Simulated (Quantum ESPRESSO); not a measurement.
# PtS (F-43m) in Quantum ESPRESSO: a series of runs

One crystal, PtS, is run at these levels: PBE+U; tasks: single point.

Everything below comes from runs of Quantum ESPRESSO 7.5. Logs are shortened: lines on timing, memory, paths and dates and some standing lists are left out, and cuts for length are marked.

**1. The crystal as given**

The structure is cubic, space group F-43m (No. 216). Conventional cell: a = 5.791 Å, b = 5.791 Å, c = 5.791 Å, α = 90.00°, β = 90.00°, γ = 90.00°. Around Pt (site symmetry -43m) lie 4 S at 2.51 Å. S (site symmetry -43m) has 4 Pt at 2.51 Å as nearest neighbours.

The cell comes from a database or a generator and needn't be the stable form of this composition.

**2. Single point, PBE+U, collinear spin, zero start**

pw.in

```
&CONTROL
  calculation = 'scf'
  prefix = 'pwscf'
  outdir = './tmp'
  pseudo_dir = './pseudo'
  tprnfor = .true.
  disk_io = 'nowf'
/
&SYSTEM
  ibrav = 0
  nat = 2
  ntyp = 2
  ecutwfc = 45
  ecutrho = 360
  nbnd = 21
  occupations = 'smearing'
  smearing = 'gaussian'
  degauss = 0.00367493
  nspin = 2
  starting_magnetization(1) = 0
  starting_magnetization(2) = 0
  tot_magnetization = 0
  nosym = .true.
  starting_ns_eigenvalue(1,1,1) = 0
  starting_ns_eigenvalue(2,1,1) = 1
  starting_ns_eigenvalue(3,1,1) = 1
  starting_ns_eigenvalue(4,1,1) = 1
  starting_ns_eigenvalue(5,1,1) = 1
  starting_ns_eigenvalue(1,2,1) = 0
  starting_ns_eigenvalue(2,2,1) = 1
  starting_ns_eigenvalue(3,2,1) = 1
  starting_ns_eigenvalue(4,2,1) = 1
  starting_ns_eigenvalue(5,2,1) = 1
/
&ELECTRONS
  conv_thr = 5d-07
  electron_maxstep = 100
  mixing_beta = 0.7
  mixing_ndim = 20
/
ATOMIC_SPECIES
Pt   195.0840 pt_pbe_v1.4.uspp.F.UPF
S     32.0600 s_pbe_v1.4.uspp.F.UPF
CELL_PARAMETERS angstrom
   0.0000000000    2.8954083300    2.8954083300
   2.8954083300    0.0000000000    2.8954083300
   2.8954083300    2.8954083300    0.0000000000
ATOMIC_POSITIONS crystal
Pt     0.0000000000    0.0000000000    0.0000000000
S      0.2500000000    0.2500000000    0.2500000000
K_POINTS automatic
5 5 5 0 0 0
HUBBARD {ortho-atomic}
U Pt-5d 6.0
```

Potentials or basis: GBRV 1.5 PBE.

Started as:

```console
> OMP_NUM_THREADS=1 mpirun -n 2 pw.x -nk 2 -in pw.in > pw.out
```

pw.out:

```text
This program is part of the open-source Quantum ESPRESSO suite
     for quantum simulation of materials; please cite
         "P. Giannozzi et al., J. Phys.:Condens. Matter 21 395502 (2009);
         "P. Giannozzi et al., J. Phys.:Condens. Matter 29 465901 (2017);
         "P. Giannozzi et al., J. Chem. Phys. 152 154105 (2020);
     in publications or presentations arising from this work. More details at

     K-points division:     npool     =       2
     Subspace diagonalization in iterative solution of the eigenvalue problem:
     a serial algorithm will be used

     G-vector sticks info
     --------------------
     sticks:   dense  smooth     PW     G-vecs:    dense   smooth      PW
     Sum        1495     745    235                37917    13371    2277

     Using Slab Decomposition

     bravais-lattice index     =            0
     lattice parameter (alat)  =       7.7379  a.u.
     unit-cell volume          =     327.6092 (a.u.)^3
     number of atoms/cell      =            2
     number of atomic types    =            2
     number of electrons       =        22.00 (up:  11.00, down:  11.00)
     number of Kohn-Sham states=           21
     kinetic-energy cutoff     =      45.0000  Ry
     charge density cutoff     =     360.0000  Ry
     scf convergence threshold =      5.0E-07
     mixing beta               =       0.7000
     number of iterations used =           20  plain     mixing
     Exchange-correlation=  SLA  PW   PBX  PBC
                           (   1   4   3   4   0   0   0)
     Hubbard projectors: ortho-atomic
     Hubbard parameters of DFT+U (Dudarev formulation) in eV:
     U(Pt-5d) =  6.0000

     Internal variables: lda_plus_u =T, lda_plus_u_kind = 0

     Internal variables: orbital_resolved =F, hub_pot_fix =F, apply_U = F

     celldm(1)=   7.737910  celldm(2)=   0.000000  celldm(3)=   0.000000
     celldm(4)=   0.000000  celldm(5)=   0.000000  celldm(6)=   0.000000

     crystal axes: (cart. coord. in units of alat)
               a(1) = (   0.000000   0.707107   0.707107 )
               a(2) = (   0.707107   0.000000   0.707107 )
               a(3) = (   0.707107   0.707107   0.000000 )

     reciprocal axes: (cart. coord. in units 2 pi/alat)
               b(1) = ( -0.707107  0.707107  0.707107 )
               b(2) = (  0.707107 -0.707107  0.707107 )
               b(3) = (  0.707107  0.707107 -0.707107 )

     PseudoPot. # 1 for Pt read from file:
     pt_pbe_v1.4.uspp.F.UPF
     Pseudo is Ultrasoft + core correction, Zval = 16.0
     Generated by new atomic code, or converted to UPF format
     Using radial grid of  985 points,  6 beta functions with:
                l(1) =   0
                l(2) =   0
                l(3) =   1
                l(4) =   1
                l(5) =   2
                l(6) =   2
     Q(r) pseudized with  8 coefficients,  rinner =    1.300   1.300   1.300
                                                       1.300   1.300

     PseudoPot. # 2 for S  read from file:
     s_pbe_v1.4.uspp.F.UPF
     Pseudo is Ultrasoft + core correction, Zval =  6.0
     Generated by new atomic code, or converted to UPF format
     Using radial grid of  907 points,  6 beta functions with:
                l(1) =   0
                l(2) =   0
                l(3) =   1
                l(4) =   1
                l(5) =   2
                l(6) =   2
     Q(r) pseudized with  8 coefficients,  rinner =    1.300   1.300   1.300
                                                       1.300   1.300

     atomic species   valence    mass     pseudopotential
     Pt               16.00   195.08400     Pt( 1.00)
     S                 6.00    32.06000     S ( 1.00)

     Starting magnetic structure
     atomic species   magnetization
     Pt              0.000
     S               0.000

     No symmetry found

   Cartesian axes

     site n.     atom                  positions (alat units)
         1        Pt     tau(   1) = (   0.0000000   0.0000000   0.0000000  )
         2        S      tau(   2) = (   0.3535534   0.3535534   0.3535534  )

     number of k points=    63  Gaussian smearing, width (Ry)=  0.0037
                       cart. coord. in units 2pi/alat
        k(    1) = (   0.0000000   0.0000000   0.0000000), wk =   0.0080000
        k(    2) = (   0.1414214   0.1414214  -0.1414214), wk =   0.0160000
        k(    3) = (   0.2828427   0.2828427  -0.2828427), wk =   0.0160000
        k(    4) = (   0.1414214  -0.1414214   0.1414214), wk =   0.0160000
        k(    5) = (   0.2828427  -0.0000000   0.0000000), wk =   0.0160000
        k(    6) = (   0.4242641   0.1414214  -0.1414214), wk =   0.0160000
[... 55 lines left out ...]
        k(   62) = (  -0.7071068   0.1414214   0.4242641), wk =   0.0160000
        k(   63) = (  -0.5656854   0.2828427   0.2828427), wk =   0.0160000

     Dense  grid:    37917 G-vectors     FFT dimensions: (  48,  48,  48)

     Smooth grid:    13371 G-vectors     FFT dimensions: (  36,  36,  36)

     Check: negative core charge=   -0.000001
     Generating pointlists ...
     new r_m :   0.2526 (alat units)  1.9546 (a.u.) for type    1
     new r_m :   0.2526 (alat units)  1.9546 (a.u.) for type    2

     Initial potential from superposition of free atoms

     starting charge      21.5000, renormalised to      22.0000

     negative rho (up, down):  9.224E-02 9.224E-02

     STARTING HUBBARD OCCUPATIONS:

     =================== HUBBARD OCCUPATIONS ===================
     ------------------------ ATOM    1 ------------------------
     Tr[ns(  1)] (up, down, total) =   4.75000  4.75000  9.50000
     Atomic magnetic moment for atom   1 =   0.00000
     SPIN  1
     eigenvalues:
       0.950  0.950  0.950  0.950  0.950
     eigenvectors (columns):
       1.000  0.000  0.000  0.000  0.000
       0.000  1.000  0.000  0.000  0.000
       0.000  0.000  1.000  0.000  0.000
       0.000  0.000  0.000  1.000  0.000
       0.000  0.000  0.000  0.000  1.000
     occupation matrix ns (before diag.):
       0.950  0.000  0.000  0.000  0.000
       0.000  0.950  0.000  0.000  0.000
       0.000  0.000  0.950  0.000  0.000
       0.000  0.000  0.000  0.950  0.000
       0.000  0.000  0.000  0.000  0.950
     SPIN  2
     eigenvalues:
       0.950  0.950  0.950  0.950  0.950
     eigenvectors (columns):
       1.000  0.000  0.000  0.000  0.000
       0.000  1.000  0.000  0.000  0.000
       0.000  0.000  1.000  0.000  0.000
       0.000  0.000  0.000  1.000  0.000
       0.000  0.000  0.000  0.000  1.000
     occupation matrix ns (before diag.):
       0.950  0.000  0.000  0.000  0.000
       0.000  0.950  0.000  0.000  0.000
       0.000  0.000  0.950  0.000  0.000
       0.000  0.000  0.000  0.950  0.000
       0.000  0.000  0.000  0.000  0.950

     Number of occupied Hubbard levels =    9.5000

     Atomic wfc used for Hubbard projectors are orthogonalized

     Starting wfcs are   16 randomized atomic wfcs +    5 random wfcs

     Self-consistent Calculation

     iteration #  1     ecut=    45.00 Ry     beta= 0.70
     Davidson diagonalization with overlap
     ethr =  1.00E-02,  avg # of iterations =  5.6

     =================== HUBBARD OCCUPATIONS ===================
     ------------------------ ATOM    1 ------------------------
     Tr[ns(  1)] (up, down, total) =   4.23227  4.23227  8.46453
     Atomic magnetic moment for atom   1 =   0.00000
     SPIN  1
     eigenvalues:
       0.798  0.798  0.798  0.919  0.919
     eigenvectors (columns):
       0.000 -0.000 -0.000 -0.040 -0.999
       0.370 -0.089  0.925 -0.000 -0.000
       0.778 -0.516 -0.360  0.000  0.000
      -0.000 -0.000  0.000  0.999 -0.040
       0.509  0.852 -0.122  0.000 -0.000
     occupation matrix ns (before diag.):
       0.919  0.000 -0.000  0.000  0.000
       0.000  0.798 -0.000 -0.000 -0.000
      -0.000 -0.000  0.798  0.000 -0.000
       0.000 -0.000  0.000  0.919  0.000
       0.000 -0.000 -0.000  0.000  0.798
     SPIN  2
     eigenvalues:
       0.798  0.798  0.798  0.919  0.919
     eigenvectors (columns):
       0.000 -0.000 -0.000 -0.040 -0.999
       0.370 -0.089  0.925 -0.000 -0.000
       0.778 -0.516 -0.360  0.000  0.000
      -0.000 -0.000  0.000  0.999 -0.040
       0.509  0.852 -0.122  0.000 -0.000
     occupation matrix ns (before diag.):
       0.919  0.000 -0.000  0.000  0.000
       0.000  0.798 -0.000 -0.000 -0.000
      -0.000 -0.000  0.798  0.000 -0.000
       0.000 -0.000  0.000  0.919  0.000
       0.000 -0.000 -0.000  0.000  0.798

     Number of occupied Hubbard levels =    8.4645

     WARNING!!! Modifying starting ns matrices according to input values

     =================== HUBBARD OCCUPATIONS ===================
     ------------------------ ATOM    1 ------------------------
     Tr[ns(  1)] (up, down, total) =   4.00000  4.00000  8.00000
     Atomic magnetic moment for atom   1 =   0.00000
     SPIN  1
     eigenvalues:
       0.000  1.000  1.000  1.000  1.000
     eigenvectors (columns):
       0.000 -0.025 -0.623 -0.507  0.595
       0.370 -0.046  0.084 -0.744 -0.548
       0.778  0.056 -0.453  0.417 -0.116
      -0.000 -0.996 -0.046  0.076 -0.027
       0.509 -0.052  0.630 -0.097  0.576
     occupation matrix ns (before diag.):
       1.000 -0.000 -0.000  0.000 -0.000
      -0.000  0.863 -0.287  0.000 -0.188
      -0.000 -0.287  0.395  0.000 -0.396
       0.000  0.000  0.000  1.000  0.000
      -0.000 -0.188 -0.396  0.000  0.741
     SPIN  2
     eigenvalues:
       0.000  1.000  1.000  1.000  1.000
     eigenvectors (columns):
       0.000 -0.025 -0.623 -0.507  0.595
       0.370 -0.046  0.084 -0.744 -0.548
       0.778  0.056 -0.453  0.417 -0.116
      -0.000 -0.996 -0.046  0.076 -0.027
       0.509 -0.052  0.630 -0.097  0.576
     occupation matrix ns (before diag.):
       1.000 -0.000 -0.000  0.000 -0.000
      -0.000  0.863 -0.287  0.000 -0.188
      -0.000 -0.287  0.395  0.000 -0.396
       0.000  0.000  0.000  1.000  0.000
      -0.000 -0.188 -0.396  0.000  0.741

     Number of occupied Hubbard levels =    8.0000

     negative rho (up, down):  8.532E-02 8.532E-02

     total energy              =    -234.48496162 Ry
     estimated scf accuracy    <       0.82862206 Ry
[... 160 lines left out ...]
     iteration # 15     ecut=    45.00 Ry     beta= 0.70
     Davidson diagonalization with overlap
     ethr =  5.73E-09,  avg # of iterations =  1.0

     negative rho (up, down):  8.781E-02 8.781E-02

     Magnetic moment per site  (integrated on atomic sphere of radius R)
     atom   1 (R=0.253)  charge= 13.2160  magn=  0.0000
     atom   2 (R=0.253)  charge=  4.1593  magn=  0.0000

     End of self-consistent calculation

     =================== HUBBARD OCCUPATIONS ===================
     ------------------------ ATOM    1 ------------------------
     Tr[ns(  1)] (up, down, total) =   4.54581  4.54581  9.09162
     Atomic magnetic moment for atom   1 =   0.00000
     SPIN  1
     eigenvalues:
       0.869  0.869  0.869  0.970  0.970
     eigenvectors (columns):
      -0.000 -0.000 -0.000  0.187 -0.982
       0.397 -0.775  0.492  0.000  0.000
      -0.814 -0.049  0.579 -0.000  0.000
       0.000 -0.000  0.000 -0.982 -0.187
       0.424  0.630  0.650  0.000 -0.000
     occupation matrix ns (before diag.):
       0.970 -0.000 -0.000  0.000  0.000
      -0.000  0.869  0.000 -0.000  0.000
      -0.000  0.000  0.869  0.000  0.000
       0.000 -0.000  0.000  0.970 -0.000
       0.000  0.000  0.000 -0.000  0.869
     SPIN  2
     eigenvalues:
       0.869  0.869  0.869  0.970  0.970
     eigenvectors (columns):
      -0.000 -0.000 -0.000  0.187 -0.982
       0.397 -0.775  0.492  0.000  0.000
      -0.814 -0.049  0.579 -0.000  0.000
       0.000 -0.000  0.000 -0.982 -0.187
       0.424  0.630  0.650  0.000 -0.000
     occupation matrix ns (before diag.):
       0.970 -0.000 -0.000  0.000  0.000
      -0.000  0.869  0.000 -0.000  0.000
      -0.000  0.000  0.869  0.000  0.000
       0.000 -0.000  0.000  0.970 -0.000
       0.000  0.000  0.000 -0.000  0.869

     Number of occupied Hubbard levels =    9.0916

     Number of k-points >= 100: set verbosity='high' to print the bands.

     the spin up/dw Fermi energies are     7.3828    7.3828 ev

!    total energy              =    -234.55296410 Ry
     estimated scf accuracy    <       0.00000013 Ry
     smearing contrib. (-TS)   =      -0.00054431 Ry
     internal energy E=F+TS    =    -234.55241979 Ry

     The total energy is F=E-TS. E is the sum of the following terms:
     one-electron contribution =     -86.59871624 Ry
     hartree contribution      =      53.45016350 Ry
     xc contribution           =     -65.16975947 Ry
     ewald contribution        =    -136.41081831 Ry
     Hubbard energy            =       0.17671073 Ry

     total magnetization       =     0.00 Bohr mag/cell
     absolute magnetization    =     0.00 Bohr mag/cell

     convergence has been achieved in  15 iterations

     negative rho (up, down):  8.781E-02 8.781E-02

     Forces acting on atoms (cartesian axes, Ry/au):

     atom    1 type  1   force =     0.00000195    0.00002705   -0.00001987
     atom    2 type  2   force =    -0.00000195   -0.00002705    0.00001987

     Total force =     0.000048     Total SCF correction =     0.000033
     SCF correction compared to forces is large: reduce conv_thr to get better values

=------------------------------------------------------------------------------=
   JOB DONE.
=------------------------------------------------------------------------------=
```

Run time: 53 s. Hardware: 2 MPI ranks of Arm Neoverse V2, shared host; peak memory 0.38 GiB.

What came out:

| Property | Result |
| --- | --- |
| Free energy | -3191.2557 eV |
| Net moment | 0.00 μB per cell |
| Absolute moment | 0.00 μB per cell |
| Valence electrons inside the program's atomic spheres | Pt 13.22; S 4.16 |

Eigenvalues of the final occupation matrices:
```csv
site,spin,trace,eigenvalues
Pt 1 5d,1,4.55,0.87 0.87 0.87 0.97 0.97
Pt 1 5d,2,4.55,0.87 0.87 0.87 0.97 0.97
```

Caveat: the k mesh is coarse (spacing up to 0.38 Å⁻¹), so the values aren't converged; the total moment is fixed, so each spin has its own Fermi level. The run has no spin-orbit coupling, so splittings on Pt are missing.

**3. Single point, PBE+U, collinear spin, ferromagnetic start**

Edit pw.in of step 2 so:

```diff
@@ -19,7 +19,6 @@
   nspin = 2
-  starting_magnetization(1) = 0
+  starting_magnetization(1) = 0.125
   starting_magnetization(2) = 0
-  tot_magnetization = 0
   nosym = .true.
-  starting_ns_eigenvalue(1,1,1) = 0
+  starting_ns_eigenvalue(1,1,1) = 1
   starting_ns_eigenvalue(2,1,1) = 1
@@ -29,3 +28,3 @@
   starting_ns_eigenvalue(1,2,1) = 0
-  starting_ns_eigenvalue(2,2,1) = 1
+  starting_ns_eigenvalue(2,2,1) = 0
   starting_ns_eigenvalue(3,2,1) = 1
```

Potentials or basis: GBRV 1.5 PBE.

Started as:

```console
> OMP_NUM_THREADS=1 mpirun -n 2 pw.x -nk 2 -in pw.in > pw.out
```

Run time: 60 s. Hardware: 2 MPI ranks of Arm Neoverse V2, shared host; peak memory 0.38 GiB.

It converged, with:

- Free energy: -3191.2755 eV
- Band gap on the k mesh: none (metal or under the smearing width)
- Net moment: 0.90 μB per cell
- Absolute moment: 0.90 μB per cell
- Site moments: Pt +0.43; S +0.27 μB
- Valence electrons inside the program's atomic spheres: Pt 13.21; S 4.17

Levels at points of the mesh, in eV from the Fermi level:
Spin up:
| k point | band 10 | band 11 | band 12 | band 13 | band 14 | band 15 |
| --- | --- | --- | --- | --- | --- | --- |
| (0.00, 0.00, 0.00) | 1.34 | 1.45 | 1.45 | 1.45 | 7.60 | 7.60 |
Spin down:
| k point | band 7 | band 8 | band 9 | band 10 | band 11 | band 12 | band 13 | band 14 | band 15 | band 16 |
| --- | --- | --- | --- | --- | --- | --- | --- | --- | --- | --- |
| (0.00, 0.00, 0.00) | -4.76 | -3.48 | -3.48 | 1.59 | 2.14 | 2.15 | 2.15 | 7.81 | 7.81 | 7.81 |

Eigenvalues of the final occupation matrices:
```
   site  spin  trace               eigenvalues
Pt 1 5d     1   4.74  0.93 0.93 0.93 0.98 0.98
Pt 1 5d     2   4.32  0.80 0.80 0.80 0.96 0.96
```

Caveat: the k mesh is coarse (spacing up to 0.38 Å⁻¹), so the values aren't converged.

[end of part 1 of 2]
